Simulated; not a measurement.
Method: DFT PBE, scalar-relativistic, plane waves, PAW. All cells share a 420 eV cutoff and Γ-centred k meshes spaced at most about 0.3 Å⁻¹ (about 0.25 or finer for metals, 2π included). No spin polarisation.

All energies are static (0 K, no zero-point motion).

Two relaxed structures of TaNb₃F₂:

1.

```cif
data_structure
_symmetry_space_group_name_H-M 'P6/mmm'
_symmetry_Int_Tables_number 191
_cell_length_a 5.5283
_cell_length_b 5.5283
_cell_length_c 3.4934
_cell_angle_alpha 90.000
_cell_angle_beta 90.000
_cell_angle_gamma 120.000
_cell_volume 92.46
loop_
_atom_site_label
_atom_site_type_symbol
_atom_site_symmetry_multiplicity
_atom_site_Wyckoff_symbol
_atom_site_fract_x
_atom_site_fract_y
_atom_site_fract_z
_atom_site_occupancy
Ta1 Ta 1 a 0.00000 0.00000 0.00000 1
Nb1 Nb 3 g 0.50000 0.00000 0.50000 1
F1 F 2 c 0.33333 0.66667 0.00000 1
```

2.

```cif
data_structure
_symmetry_space_group_name_H-M 'R-3m:H'
_symmetry_Int_Tables_number 166
_cell_length_a 5.8158
_cell_length_b 5.8158
_cell_length_c 12.8315
_cell_angle_alpha 90.000
_cell_angle_beta 90.000
_cell_angle_gamma 120.000
_cell_volume 375.86
loop_
_atom_site_label
_atom_site_type_symbol
_atom_site_symmetry_multiplicity
_atom_site_Wyckoff_symbol
_atom_site_fract_x
_atom_site_fract_y
_atom_site_fract_z
_atom_site_occupancy
Ta1 Ta 3 a 0.00000 0.00000 0.00000 1
Nb1 Nb 9 d 0.83333 0.16667 0.16667 1
F1 F 6 c 0.33333 0.66667 0.39234 1
```

Question: Which would you expect to be lower, and how large is the difference?

Answer: Cell 1 is lower, by 68 meV/atom. Cell 1 has space group P6/mmm (No. 191), 15.4 Å³/atom and no gap on its mesh; cell 2 has space group R-3m (No. 166), 20.9 Å³/atom and no gap. Counting F atoms around Nb and Ta (those within 1.25 times the shortest such distance or 1.15 times the sum of covalent radii; the shortest distance is added where it is long for a bond), cell 1 has Ta 6 from 3.2 Å, Nb 4 and cell 2 has Ta 8 from 3.4 Å, Nb 2. The denser one is the lower, and pressure would at first widen the difference. Both come from invented guesses. The lowest form computed isn't among them: it has space group P4/mmm (No. 123), 15.9 Å³/atom and lies 120 meV/atom below the best shown.

These runs have no spin–orbit coupling, which can matter for Ta. A magnetic state wasn't ruled out in cells without spin, among them P6/mmm, R-3m. Cells relaxed within their symmetry can be saddle points. Some structure types and database cells were kept out of the candidates from the start, so a known form may be missing.
